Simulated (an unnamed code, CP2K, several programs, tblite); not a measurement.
Energy against volume for fluorite ZrS2, at fixed shape and fractional coordinates, computed by several methods (PBE and r2SCAN, where shown, with plane waves in the unnamed code); the cell shown is that of r2SCAN. It is cubic, Fm-3m (No. 225); a = 6.257 Å in the conventional setting, 20.41 Å³ an atom. Zr has 8 S at 2.71 Å; S has 4 Zr at 2.71 Å. All values are calculated for a non-magnetic cell, which may be hypothetical. Energies count from each curve's lowest point; fits are third-order Birch-Murnaghan.

```
CELL_PARAMETERS angstrom
0.00000 3.12836 3.12836
3.12836 0.00000 3.12836
3.12836 3.12836 0.00000
ATOMIC_POSITIONS crystal
Zr 0.00000 0.00000 0.00000
S 0.25000 0.25000 0.25000
S 0.75000 0.75000 0.75000
```

Task: PBE/SZV (CP2K), on the shape of the cell shown, gives

| V (Å³/atom) | E (meV/atom) |
| --- | --- |
| 17.962 | 23.01 |
| 19.186 | 0.00 |
| 20.411 | 42.32 |
| 21.635 | 129.95 |
| 22.860 | 248.59 |

What equilibrium volume and bulk modulus follow?

Result: V₀ = 18.94 Å³ an atom and B₀ = 141 GPa.

Task: GFN1-xTB (tblite), on the shape of the cell shown, as a cluster of 96 atoms at the zone centre, gives

| V (Å³/atom) | E (meV/atom) |
| --- | --- |
| 17.962 | 88.65 |
| 19.186 | 20.45 |
| 20.411 | 0.00 |
| 21.635 | 14.40 |
| 22.860 | 56.03 |

What equilibrium volume and bulk modulus follow?

Result: V₀ = 20.46 Å³ an atom and B₀ = 76 GPa.

Task: r2SCAN, on the shape of its own relaxed cell, gives
```
V (Å³/atom)  E (meV/atom)
     19.186         27.99
     19.799          6.68
     20.411          0.00
     21.023          6.08
     21.635         23.15
```
What equilibrium volume and bulk modulus follow?

Result: V₀ = 20.41 Å³ an atom and B₀ = 111 GPa.

GFN2-xTB (tblite), on the shape of the cell shown, as a cluster of 96 atoms at the zone centre:

| V (Å³/atom) | E (meV/atom) |
| --- | --- |
| 17.962 | 297.19 |
| 19.186 | 158.69 |
| 20.411 | 71.29 |
| 21.635 | 21.74 |
| 22.860 | 0.00 |

The lowest point is an end point, so the minimum isn't bracketed.

PBE, on the shape of its own relaxed cell:
```
V (Å³/atom)  E (meV/atom)
     19.231         26.46
     19.845          6.27
     20.459          0.00
     21.073          5.71
     21.686         21.63
```
V₀ = 20.46 Å³ an atom and B₀ = 104 GPa.

Wall-clock times, where recorded: PBE single point in the unnamed code (5 runs, 3 atoms), 0.64 to 0.76 s each on 2 threads; r2SCAN single point in the unnamed code (5 runs, 3 atoms), 1.8 to 2.3 s each on 2 threads. They ran on Arm Neoverse V1. Each time covers all that its run computed. The hosts were shared with other jobs. The unnamed code was a development build.
